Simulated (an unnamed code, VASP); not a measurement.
Co5Si22 (an interface model): VASP beside the unnamed code

```
CELL_PARAMETERS angstrom
3.84030 0.00000 0.00000
-1.92015 3.32579 0.00000
0.00000 0.00000 34.23751
ATOMIC_POSITIONS crystal
Si 0.33333 0.66667 0.99479
Si 0.66667 0.33333 0.01747
Si 0.66667 0.33333 0.08618
Si 0.00000 0.00000 0.10907
Si 0.00000 0.00000 0.17778
Si 0.33333 0.66667 0.20067
Si 0.33333 0.66667 0.26937
Si 0.66667 0.33333 0.29227
Si 0.66667 0.33333 0.36098
Si 0.00000 0.00000 0.38387
Si 0.00000 0.00000 0.45257
Si 0.33333 0.66667 0.47526
Si 0.33333 0.66667 0.54417
Si 0.00000 0.00000 0.57959
Si 0.66667 0.33333 0.62725
Si 0.33333 0.66667 0.66822
Si 0.00000 0.00000 0.71414
Si 0.66667 0.33333 0.75591
Si 0.33333 0.66667 0.80182
Si 0.00000 0.00000 0.84279
Si 0.66667 0.33333 0.89045
Si 0.33333 0.66667 0.92587
Co 0.66667 0.33333 0.56151
Co 0.00000 0.00000 0.64641
Co 0.33333 0.66667 0.73502
Co 0.66667 0.33333 0.82363
Co 0.00000 0.00000 0.90854
```

Alike in both runs: functional PBEsol; k mesh 8 × 8 × 1; occupations gaussian, width 0.05 eV; no spin polarisation.

The unnamed code relaxed the structure, and its values are those at the end. VASP's run is a single point on that final structure, the one shown.

```csv
,VASP,unnamed code
version,VASP 6.6.1,unnamed code
potentials or method,"VASP PAW PBE potentials, release 64 (Si, Co)","scalar-relativistic, plane waves, PAW"
plane-wave cutoff (eV),520,420
valence electrons in the cell,133,173
```

|  | VASP | unnamed code | unnamed code less VASP |
| --- | --- | --- | --- |
| gap on the k mesh at the Fermi level (eV) | none | none | - |
| pressure (GPa) | -0.8 | -0.9 | -0.13 |
| rms of the force components (eV/Å) | 0.005 | 0.002 | -0.0035 |

A gap of «none» marks a metal or a gap that the smearing closes. The two sets of potentials don't hold the same shells in valence.

Caveats: the PAW data sets were made with another functional, which shifts forces and pressure a little (VASP). Spin polarisation is off, so any magnetic state and its effect on volume and gap are missing.

How long it took:

- unnamed code: 68 s of wall time on 4 threads of an Intel Xeon 6975P-C (Granite Rapids), started by `dft run input.yaml --threads 4 --pin off --max-ram 11776MiB --backend cpu --events-out ev --progress --plain --runs-dir out`.

Each run was timed once on a host shared with other jobs, which can slow it. The unnamed code's time covers its whole relaxation, of 7 steps. The unnamed code was a development build.
